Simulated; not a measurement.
Li started in the widest void in rocksalt LiBr, 65 atoms, charge +1

Method: DFT, PBEsol, PAW, plane waves.

The input as it was run:

```yaml
crystal:
  lattice:
    - [10.822628, 0.000000, 0.000000]
    - [0.000000, 10.822628, 0.000000]
    - [0.000000, 0.000000, 10.822628]
  atoms:
    - { symbol: Br, position: [0.249854, 0.999470, 0.001293] }
    - { symbol: Br, position: [0.250446, 0.003352, 0.500696] }
    - { symbol: Br, position: [0.247864, 0.500001, 0.002455] }
    - { symbol: Br, position: [0.247773, 0.497195, 0.498066] }
    - { symbol: Br, position: [0.752516, 0.999357, 0.997175] }
    - { symbol: Br, position: [0.749943, 0.001271, 0.501838] }
    - { symbol: Br, position: [0.747923, 0.501071, 0.996584] }
    - { symbol: Br, position: [0.745636, 0.502670, 0.499090] }
    - { symbol: Br, position: [0.999246, 0.250145, 0.001039] }
    - { symbol: Br, position: [0.000423, 0.247196, 0.502304] }
    - { symbol: Br, position: [0.002239, 0.747527, 0.000761] }
    - { symbol: Br, position: [0.001904, 0.749074, 0.502741] }
    - { symbol: Br, position: [0.499590, 0.245954, 0.001628] }
    - { symbol: Br, position: [0.495983, 0.250967, 0.500503] }
    - { symbol: Br, position: [0.499350, 0.749310, 0.997142] }
    - { symbol: Br, position: [0.499930, 0.748877, 0.501191] }
    - { symbol: Br, position: [0.002367, 0.000047, 0.249205] }
    - { symbol: Br, position: [0.997919, 0.001519, 0.748364] }
    - { symbol: Br, position: [0.999168, 0.497070, 0.247593] }
    - { symbol: Br, position: [0.999058, 0.501181, 0.748656] }
    - { symbol: Br, position: [0.500191, 0.995888, 0.250706] }
    - { symbol: Br, position: [0.500800, 0.003720, 0.750320] }
    - { symbol: Br, position: [0.501411, 0.498594, 0.252891] }
    - { symbol: Br, position: [0.498328, 0.499365, 0.750635] }
    - { symbol: Br, position: [0.253506, 0.247260, 0.248311] }
    - { symbol: Br, position: [0.249149, 0.251865, 0.750438] }
    - { symbol: Br, position: [0.248131, 0.748411, 0.247377] }
    - { symbol: Br, position: [0.249125, 0.748464, 0.747741] }
    - { symbol: Br, position: [0.748422, 0.250875, 0.248501] }
    - { symbol: Br, position: [0.748447, 0.248497, 0.747414] }
    - { symbol: Br, position: [0.748319, 0.750359, 0.250064] }
    - { symbol: Br, position: [0.751301, 0.748051, 0.751027] }
    - { symbol: Li, position: [0.998814, 0.001572, 0.996524] }
    - { symbol: Li, position: [0.999929, 0.999424, 0.498024] }
    - { symbol: Li, position: [0.001827, 0.496766, 0.000853] }
    - { symbol: Li, position: [0.998313, 0.500825, 0.499804] }
    - { symbol: Li, position: [0.498811, 0.999929, 0.997050] }
    - { symbol: Li, position: [0.500437, 0.998590, 0.505413] }
    - { symbol: Li, position: [0.496596, 0.496754, 0.000323] }
    - { symbol: Li, position: [0.500940, 0.501470, 0.500068] }
    - { symbol: Li, position: [0.251500, 0.251909, 0.999666] }
    - { symbol: Li, position: [0.253566, 0.252094, 0.497264] }
    - { symbol: Li, position: [0.247498, 0.748259, 0.999909] }
    - { symbol: Li, position: [0.250437, 0.754629, 0.502807] }
    - { symbol: Li, position: [0.750313, 0.248607, 0.996284] }
    - { symbol: Li, position: [0.750001, 0.248746, 0.497164] }
    - { symbol: Li, position: [0.747001, 0.748061, 0.002385] }
    - { symbol: Li, position: [0.751355, 0.752890, 0.498002] }
    - { symbol: Li, position: [0.250711, 0.996353, 0.248973] }
    - { symbol: Li, position: [0.249559, 0.999142, 0.750744] }
    - { symbol: Li, position: [0.245734, 0.503770, 0.251901] }
    - { symbol: Li, position: [0.250391, 0.499991, 0.747215] }
    - { symbol: Li, position: [0.747324, 0.999976, 0.252092] }
    - { symbol: Li, position: [0.751064, 0.002990, 0.752084] }
    - { symbol: Li, position: [0.751807, 0.496495, 0.251157] }
    - { symbol: Li, position: [0.753054, 0.496161, 0.747873] }
    - { symbol: Li, position: [0.000509, 0.249987, 0.250861] }
    - { symbol: Li, position: [0.998332, 0.253043, 0.748967] }
    - { symbol: Li, position: [0.998454, 0.752521, 0.250383] }
    - { symbol: Li, position: [0.001537, 0.749296, 0.749669] }
    - { symbol: Li, position: [0.498106, 0.251019, 0.249038] }
    - { symbol: Li, position: [0.501478, 0.246034, 0.752611] }
    - { symbol: Li, position: [0.502184, 0.748873, 0.249081] }
    - { symbol: Li, position: [0.499061, 0.752180, 0.748967] }
    - { symbol: Li, position: [0.373727, 0.372724, 0.376872] }
  symmetry: { detect: false }
kpoints:
  mp_grid: { grid: [1, 1, 1], shift: [0.25, 0.25, 0.25] }
hamiltonian:
  xc: pbesol
total_charge: 1
scf:
  occupations: { method: fermi_dirac, width: 0.01 }
relax:
  f_tol: 0.03
  max_steps: 80
  escape_saddle: false
  adjacent_minimum: "off"
output:
  forces: true
  eigenvalues: true
  populations: true
  charged_corrections: { epsilon: 13 }
```

Launch command:

```sh
dft run in.yaml --threads 8 --pin off --max-ram 13300MiB --runs-dir r --events-out ev --progress --plain
```

Output (machine lines and repeated set-up lines are left out; […] marks rows cut from tables):

```
Pseudopotentials: kind: paw
Functional definition: PBEsol
  exchange = pbesol_x
  correlation = pbesol_c
Crystal: 65 atoms, lattice volume = 1267.647 Å³
Basis set: ecut = 420 eV, 24837 PW (Γ), exchange–correlation on 150×150×150 points (8 copies of the dense FFT grid, shifted against one another)
Bands: 226, of which v1, the nominal top of the filled ones, is band 161 counted from 1 (160 counted from 0)
Symmetry: 1 space group operations
k-points: 1
Non-local potential: Br, projectors of the file, l = 0: 2, l = 1: 2, l = 2: 2
Non-local potential: Li, projectors of the file, l = 0: 3, l = 1: 2, l = 2: 1
PAW form: soft (Blöchl's): semilocal exchange-correlation on the pseudo side does not see the compensation charge
PAW frozen core: Br, regenerated for the run's functional, and the local potential with it (the file was generated under x = pbe(κ = 0.804, μ = 0.2195149727645171), c = pbe(β = 0.06672455060314922))
PAW one-centre angular grid: Br, 110 points (default); XC on 64 Gauss nodes
PAW one-centre angular grid: Li, 110 points (default); XC on 64 Gauss nodes
Initial density: superposition of atomic densities (neutral atoms scaled as one to the charged cell's electrons: chi_scale 0, normalization atom), corrected by the library's trained network
Initial wavefunctions: pseudopotential atomic-orbital guess
Functional: x = pbesol(κ = 0.804, μ = 0.12345679012345678), c = pbesol(β = 0.046)
SCF iter   1: F=—  HF=-94370.263582 eV  |F-HF|=—  |Δ(HF+E_count)|=         —  Δρ=1.65e-3  dr2=4.46e-2  ethr=1.77e-3  ⟨swp⟩=9.0  Hψ=1159  notcnv=0  defer=29
preconditioner: auto → Resta (q_TF=auto, 2.171 Å⁻¹)  ε∞=3.0  [insulator: Δε(μ)=5.377 eV  Ē_g=11.824 eV  σ=0.010 eV  W_gap=1.00  n_scr=202 (ndim 8)  ℏωp=16.7 eV  f_vac=0.000  D(μ)=0.00/eV (n_scr^D=0)  ε∞_Penn≈3.0]
SCF iter   2: F=—  HF=-94370.260349 eV  |F-HF|=—  |Δ(HF+E_count)|=   3.23e-3  Δρ=9.77e-4  dr2=1.58e-2  ethr=1.38e-5  ⟨swp⟩=4.0  Hψ=518  notcnv=0  defer=60
SCF iter   3: F=—  HF=-94370.254333 eV  |F-HF|=—  |Δ(HF+E_count)|=   6.02e-3  Δρ=2.56e-4  dr2=6.57e-4  ethr=4.91e-6  ⟨swp⟩=2.0  Hψ=332  notcnv=0  defer=60
SCF iter   4: F=—  HF=-94370.254251 eV  |F-HF|=—  |Δ(HF+E_count)|=   8.17e-5  Δρ=6.90e-5  dr2=5.73e-5  ethr=2.04e-7  ⟨swp⟩=2.0  Hψ=289  notcnv=0  defer=60
iter 5 did not close the SCF: its close was put off for the readings that it lacked (scf_convergence_deferred on its scf_iter line)
[…]
SCF 1 converged in 6 iterations: F = -94370.254271 eV  dr2 = 6.58e-7
  greatest PAW one-centre occupation: 1.000 electrons in one spin orbital (limit 2), on the Li atom at site 64 (counted from 0), in its partial waves of l = 0
relax step   1: F+E_penalty+E_count = -94370.25427083 eV  Δ(F+E_penalty+E_count) = +0.000e0 eV  max|allowed force component| = 7.398e-1 eV/Å  Δτ_max = 0.0000 Å  (6 SCF iters, dr2 threshold 2.25e-5 eV, accepted)
Initial density: handed on by an earlier stage of this run
Initial wavefunctions: those handed on with the density
[…]
preconditioner: auto → Resta (q_TF=auto, 2.171 Å⁻¹)  ε∞=3.0  [insulator: Δε(μ)=5.564 eV  Ē_g=11.864 eV  σ=0.010 eV  W_gap=1.00  n_scr=202 (ndim 8)  ℏωp=16.7 eV  f_vac=0.000  D(μ)=0.00/eV (n_scr^D=0)  ε∞_Penn≈3.0]
[…]
SCF 2 converged in 5 iterations: F = -94370.938586 eV  dr2 = 3.46e-6
relax step   2: F+E_penalty+E_count = -94370.93858627 eV  Δ(F+E_penalty+E_count) = -6.843e-1 eV  max|allowed force component| = 3.009e-1 eV/Å  Δτ_max = 0.1945 Å  (5 SCF iters, dr2 threshold 3.42e-5 eV, accepted)
[…]
preconditioner: auto → Resta (q_TF=auto, 2.171 Å⁻¹)  ε∞=3.0  [insulator: Δε(μ)=5.560 eV  Ē_g=11.864 eV  σ=0.010 eV  W_gap=1.00  n_scr=202 (ndim 8)  ℏωp=16.7 eV  f_vac=0.000  D(μ)=0.00/eV (n_scr^D=0)  ε∞_Penn≈3.0]
[…]
SCF 3 converged in 5 iterations: F = -94371.140864 eV  dr2 = 2.85e-6
relax step   3: F+E_penalty+E_count = -94371.14086374 eV  Δ(F+E_penalty+E_count) = -2.023e-1 eV  max|allowed force component| = 7.183e-2 eV/Å  Δτ_max = 0.2000 Å  (5 SCF iters, dr2 threshold 5.66e-6 eV, accepted)
[…]
preconditioner: auto → Resta (q_TF=auto, 2.171 Å⁻¹)  ε∞=3.0  [insulator: Δε(μ)=5.542 eV  Ē_g=11.864 eV  σ=0.010 eV  W_gap=1.00  n_scr=202 (ndim 8)  ℏωp=16.7 eV  f_vac=0.000  D(μ)=0.00/eV (n_scr^D=0)  ε∞_Penn≈3.0]
[…]
SCF iter   3: F=—  HF=-94371.157871 eV  |F-HF|=—  |Δ(HF+E_count)|=   4.02e-4  Δρ=1.33e-4  dr2=2.23e-4  ethr=2.90e-6  ⟨swp⟩=4.0  Hψ=336  notcnv=0  defer=60
SCF iter   4: F=—  HF=-94371.157868 eV  |F-HF|=—  |Δ(HF+E_count)|=   2.76e-6  Δρ=2.17e-5  dr2=6.91e-6  ethr=6.92e-8  ⟨swp⟩=2.0  Hψ=271  notcnv=0  defer=60
SCF iter   5: F=—  HF=-94371.156522 eV  |F-HF|=—  |Δ(HF+E_count)|=   1.35e-3  Δρ=8.36e-6  dr2=1.08e-6  ethr=2.15e-9  ⟨swp⟩=2.0  Hψ=387  notcnv=0  defer=60
SCF iter   6: F=-94371.156523 eV  HF=-94371.156523 eV  |F-HF|=1.80e-8  |Δ(HF+E_count)|=   7.68e-7  Δρ=1.74e-6  dr2=5.68e-8  ethr=3.11e-11  ⟨swp⟩=14.0  Hψ=1455  notcnv=0
SCF 4 converged in 6 iterations: F = -94371.156523 eV  dr2 = 5.68e-8
relax step   4: F+E_penalty+E_count = -94371.15652271 eV  Δ(F+E_penalty+E_count) = -1.566e-2 eV  max|allowed force component| = 7.247e-3 eV/Å  Δτ_max = 0.0761 Å  (6 SCF iters, accepted)
SCF converged after 6 iterations
Free energy (F): -94371.156523 eV
Harris-Foulkes:  -94371.156523 eV  (|F-HF|=1.80e-8)
Internal energy: -94371.156523 eV  (E = F + TS)
E sigma→0 (E₀):  -94371.156523 eV
Fermi energy:    5.178219 eV
--- Per-component energies (eV) ---
  E_band       = -3206.806191
  E_kinetic    = 5008.903087
  E_local      = -9784.022066  (includes V_loc(G=0)·N_el)
  E_nonlocal   = 1166.801121
  E_hartree    = 2483.989861
  E_xc         = -8741.705116
  E_vxc        = -3806.517911  (∫ρ·V_xc dr)
  E_paw        = -71137.272521  (= ΣΔE_a)
  E_vpaw       = -759.954618  (= ΣTr[D̂ρ^β])
  E_aug_tail   = 0.000540  (compensation charges beyond the density's cutoff)
  E_ewald      = -13370.804080
  E_core_change = 2.952651  (= ΣΔE_core)
  E_smearing   = -0.000000  (= −TS)
  E_closure    = -0.000000  (closes the sum)
  E_deformation_potential = 11.230579  (in the stress; not in F)
  Σ components = -94371.156523   (vs F -94371.156523, Δ=0.00e0)
--- Forces (eV/Å), atoms counted from 1 ---
  atom   1  Br    -0.00044702    -0.00056131    -0.00081514
  atom   2  Br    -0.00233374    -0.00421743     0.00110127
  atom   3  Br    -0.00209862     0.00164335    -0.00423795
  atom   4  Br    -0.00401576     0.00520583     0.00524873
  atom   5  Br    -0.00046603     0.00040628     0.00060318
  atom   6  Br     0.00063888    -0.00099017     0.00023497
  atom   7  Br     0.00083246     0.00090138    -0.00066884
  atom   8  Br     0.00337569     0.00157230     0.00177284
  atom   9  Br    -0.00104804    -0.00036071    -0.00059376
  atom  10  Br    -0.00452401    -0.00187271     0.00196446
  atom  11  Br     0.00028895     0.00011707     0.00026456
  atom  12  Br    -0.00098971     0.00059081     0.00043202
  atom  13  Br     0.00141199    -0.00134291    -0.00330903
  atom  14  Br     0.00641243    -0.00525021     0.00468794
  atom  15  Br     0.00067004     0.00093738    -0.00053111
  atom  16  Br     0.00151326     0.00348162     0.00123911
  atom  17  Br    -0.00107228    -0.00070768    -0.00035215
  atom  18  Br     0.00034184     0.00024734    -0.00045598
  atom  19  Br    -0.00238229     0.00164313    -0.00170296
  atom  20  Br    -0.00069152     0.00056227     0.00087665
  atom  21  Br     0.00153393    -0.00349445    -0.00174109
  atom  22  Br     0.00053475    -0.00104994     0.00038755
  atom  23  Br     0.00606828     0.00584850    -0.00724798
  atom  24  Br     0.00241881     0.00187808     0.00407057
  atom  25  Br    -0.00280691    -0.00228100    -0.00332001
  atom  26  Br    -0.00143993    -0.00166934     0.00436965
  atom  27  Br    -0.00092454     0.00239071    -0.00144737
  atom  28  Br    -0.00026295     0.00080617     0.00096914
  atom  29  Br     0.00496068    -0.00112047    -0.00170603
  atom  30  Br     0.00104750    -0.00079147     0.00133475
  atom  31  Br     0.00075836     0.00081005    -0.00049356
  atom  32  Br    -0.00079727    -0.00047354    -0.00029598
  atom  33  Li     0.00038312     0.00001014     0.00058452
  atom  34  Li    -0.00203025    -0.00229130    -0.00032500
  atom  35  Li    -0.00174462    -0.00015225    -0.00201957
  atom  36  Li     0.00334108    -0.00024497     0.00011090
  atom  37  Li    -0.00035785    -0.00130862    -0.00144545
  atom  38  Li     0.00016071     0.00300801    -0.00087480
  atom  39  Li     0.00040183     0.00039196     0.00304765
  atom  40  Li    -0.00128197    -0.00056849    -0.00022457
  atom  41  Li    -0.00049230    -0.00026116     0.00255689
  atom  42  Li    -0.00168188    -0.00086361    -0.00024857
  atom  43  Li     0.00100744     0.00170446    -0.00165846
  atom  44  Li    -0.00015632    -0.00407293    -0.00050761
  atom  45  Li     0.00149844     0.00078292    -0.00114419
  atom  46  Li    -0.00309822    -0.00018132     0.00059734
  atom  47  Li     0.00046846     0.00056550     0.00012098
  atom  48  Li     0.00143325     0.00109550    -0.00058553
  atom  49  Li    -0.00017795     0.00273674     0.00020663
  atom  50  Li     0.00062325    -0.00164583     0.00143188
  atom  51  Li     0.00098612    -0.00112228    -0.00050238
  atom  52  Li    -0.00036530     0.00010274    -0.00266570
  atom  53  Li     0.00215104    -0.00155120     0.00009327
  atom  54  Li    -0.00073821    -0.00003484    -0.00070926
  atom  55  Li    -0.00286387     0.00059390    -0.00033114
  atom  56  Li     0.00134966    -0.00064785     0.00167770
  atom  57  Li     0.00224094    -0.00008541    -0.00007287
  atom  58  Li    -0.00188652    -0.00013927     0.00204448
  atom  59  Li    -0.00113307     0.00048956     0.00084317
  atom  60  Li     0.00012876    -0.00008264    -0.00007456
  atom  61  Li    -0.00044069     0.00043859     0.00057934
  atom  62  Li    -0.00020749     0.00023446    -0.00300901
  atom  63  Li    -0.00067589    -0.00248177     0.00016465
  atom  64  Li    -0.00088125     0.00185911     0.00163776
  atom  65  Li    -0.00253307     0.00079804     0.00000164
  max |Σ_I F_I| component: 6.54e-5 eV/Å
--- Charged-cell corrections in eV (Makov–Payne, q = +1.000 e, ε = 13.000) ---
  F (periodic)     = -94371.156523  (uncorrected; the corrections below are reported, never added to it)
  E_corr1          = +0.145195  (monopole, q²α_M/2εL)
  F Makov-Payne    = -94371.011328  (F + E_corr1; no measured alignment; for a localised charge, not one spread in a band: unchecked)
--- Band table (eV) ---
  k-point 0: bands = ["-41.2980", "-41.2975", "-41.2973", "-41.2968", "-41.1351", "-41.1350", "-41.1348", "-41.1346", "-41.1346", "-41.1344", "-41.1343", "-41.1341", "-41.1341", "-41.1339", "-41.1339", "-41.1337", "-41.0935", "-41.0932", "-41.0931", "-41.0927", "-41.0926", "-41.0926", "-41.0923", "-41.0922", "-41.0921", "-41.0920", "-41.0919", "-41.0918", "-41.0564", "-41.0560", "-41.0558", "-41.0 …
--- Relaxed structure (4 steps of the walk, 4 accepted, 0 SCFs on fresh bases) ---
  F+E_penalty+E_count = -94371.15652271 eV   max|allowed force component| = 7.247e-3 eV/Å
  atoms:
    - { symbol: Br, position: [0.2501895820378885, 1.0004332867485726, 0.000574845631356873] }
    - { symbol: Br, position: [0.24989631375331076, -0.0028509963334807206, 0.4997285119594546] }
    - { symbol: Br, position: [0.24985341498855446, 0.49954199797744714, -0.002679071437479883] }
    - { symbol: Br, position: [0.2484418257170307, 0.5008551033614661, 0.5008737456124557] }
    - { symbol: Br, position: [0.7493339376964827, 1.0000294825048337, 1.0001915320114632] }
    - { symbol: Br, position: [0.7489451346676409, 0.0005251677886447319, 0.49941104369452555] }
    - { symbol: Br, position: [0.7488749656643421, 0.4991889129182791, 1.0005956950153914] }
    - { symbol: Br, position: [0.7524202483091688, 0.49955511606283226, 0.499684275389443] }
    - { symbol: Br, position: [1.0004781536905045, 0.25017305834428094, 0.0005618703896943829] }
    - { symbol: Br, position: [-0.002817697771129428, 0.24986563237268491, 0.49962501291623534] }
    - { symbol: Br, position: [5.094090679458431e-5, 0.7492896475728151, 0.00019046004374978652] }
    - { symbol: Br, position: [0.0005282397146423324, 0.7489637295165992, 0.4993699418225975] }
    - { symbol: Br, position: [0.4995710096227083, 0.24979201079996863, -0.0028543219963151185] }
    - { symbol: Br, position: [0.500836321935537, 0.24844494710673293, 0.5010462658491467] }
    - { symbol: Br, position: [0.49923859332327747, 0.7488382816457694, 1.0006087856652268] }
    - { symbol: Br, position: [0.49957762546219203, 0.7523876918061178, 0.4997099194739376] }
    - { symbol: Br, position: [0.00045896216546338175, 0.0004930607244707538, 0.250292276772742] }
    - { symbol: Br, position: [1.0000996126687176, 9.719304662436882e-5, 0.7494514059906736] }
    - { symbol: Br, position: [0.996952720849257, 0.49954329642665785, 0.24994384280517784] }
    - { symbol: Br, position: [1.0005322702772574, 0.4992675969112673, 0.7490247841417561] }
    - { symbol: Br, position: [0.4995582194591295, 0.9969957659458147, 0.24997512665315214] }
    - { symbol: Br, position: [0.4992860756276432, 0.0004766426783995344, 0.7490768888052017] }
    - { symbol: Br, position: [0.50091488919097, 0.5008906744248841, 0.24867254912397294] }
    - { symbol: Br, position: [0.49951194424227446, 0.4995301097817608, 0.7524433735592093] }
    - { symbol: Br, position: [0.24851634662608796, 0.2484025247260604, 0.248577675363143] }
    - { symbol: Br, position: [0.24985711218324344, 0.24987897061240708, 0.7524344050907046] }
    - { symbol: Br, position: [0.24980497987175998, 0.752386106941127, 0.24998894745172037] }
    - { symbol: Br, position: [0.2501963194948538, 0.7488991964523994, 0.7490392829821663] }
    - { symbol: Br, position: [0.7522270403322041, 0.24978720426924575, 0.24996342274088357] }
    - { symbol: Br, position: [0.7489459480308479, 0.2502103958885222, 0.74897760860409] }
    - { symbol: Br, position: [0.7489115661052111, 0.7489014680561803, 0.25032299907327127] }
    - { symbol: Br, position: [0.7493442036907839, 0.7492959459852027, 0.7494288867300343] }
    - { symbol: Li, position: [0.998989519959821, -0.0010019675377567882, 0.9990784814463505] }
    - { symbol: Li, position: [0.9967477584661998, 0.9967793699198907, 0.5003193413446146] }
    - { symbol: Li, position: [-0.0033419792946154476, 0.5001613017600597, -0.0031867795222073818] }
    - { symbol: Li, position: [0.997131332384903, 0.5008877870896593, 0.500926732769427] }
    - { symbol: Li, position: [0.500202516996282, 0.996548949609024, 0.9967766898736475] }
    - { symbol: Li, position: [0.5008546316545793, 0.9971259939127978, 0.5010604726822373] }
    - { symbol: Li, position: [0.5007720842145231, 0.5007415901259904, -0.0027540710057387284] }
    - { symbol: Li, position: [0.5223982937589599, 0.5223366168203739, 0.5223751608939924] }
    - { symbol: Li, position: [0.2485822821651963, 0.2485444329116741, 0.9971884989884575] }
    - { symbol: Li, position: [0.22761341424026543, 0.2275458759934223, 0.5219547108171485] }
    - { symbol: Li, position: [0.24909764612521962, 0.7526481047815055, 0.9968505967698945] }
    - { symbol: Li, position: [0.24861322626534804, 0.7524643433513858, 0.5010084696496379] }
    - { symbol: Li, position: [0.7527184017630181, 0.24909334416132015, 0.9967429969122613] }
    - { symbol: Li, position: [0.7523987158994682, 0.24859849280424517, 0.5008695501235012] }
    - { symbol: Li, position: [0.750314288620555, 0.7502603102550379, -0.0008158157187326431] }
    - { symbol: Li, position: [0.7528676704322003, 0.7528899241762445, 0.5003858277884669] }
    - { symbol: Li, position: [0.24854623885781393, 0.997069307378917, 0.24865572647177697] }
    - { symbol: Li, position: [0.249182223976109, 0.9967209114112684, 0.7528346093167615] }
    - { symbol: Li, position: [0.2272440772910858, 0.5219473893795792, 0.22772230925011072] }
    - { symbol: Li, position: [0.24862061056321474, 0.500830181014574, 0.7524623477506183] }
    - { symbol: Li, position: [0.7526307598877245, 0.9966727576548774, 0.24934336033518198] }
    - { symbol: Li, position: [0.7504659328967463, -0.0009183814576775895, 0.7505682926009838] }
    - { symbol: Li, position: [0.752263631631428, 0.5007383756335461, 0.24872137349133722] }
    - { symbol: Li, position: [0.7528452676291546, 0.5002544805321114, 0.7529253476460354] }
    - { symbol: Li, position: [-0.002935207043828946, 0.2485502431324991, 0.2486305190686724] }
    - { symbol: Li, position: [0.9967679770164332, 0.2492456447174105, 0.7527233050126603] }
    - { symbol: Li, position: [0.99663944460014, 0.7528190074266341, 0.24925240129008225] }
    - { symbol: Li, position: [-0.000914746516592305, 0.7503919291868143, 0.7504842501922185] }
    - { symbol: Li, position: [0.5217840004151891, 0.22725975772652304, 0.22741863928357417] }
    - { symbol: Li, position: [0.5008705456088193, 0.24854607039726118, 0.7524318457941916] }
    - { symbol: Li, position: [0.500860295203062, 0.7522611034444092, 0.24869897451006448] }
    - { symbol: Li, position: [0.5002977140876106, 0.7527569139870739, 0.7529297048983822] }
    - { symbol: Li, position: [0.3749666097093126, 0.37482361523471375, 0.3749411413456043] }
--- Löwdin populations: 65 sites ---
  site symbol       q [e]
     0     Br      7.5364
     1     Br      7.5346
[…]
    63     Li      2.3814
    64     Li      2.4121
  spilling = 0.007172 (of n_electrons = 322.000000)
```

Absolute energies hang on the potentials; compare differences alone.

One k point and one spin start were run, so the state needn't be the lowest, and an added charge can sit in a band of the host.

Time: 33 s of wall time on 8 threads of a Platinum 8259CL processor, on a host shared with other runs; peak host memory 1.9 GiB.

Hardware: 8 threads of Intel Xeon Platinum 8259CL. The machine was shared with other jobs. The program was a development build.
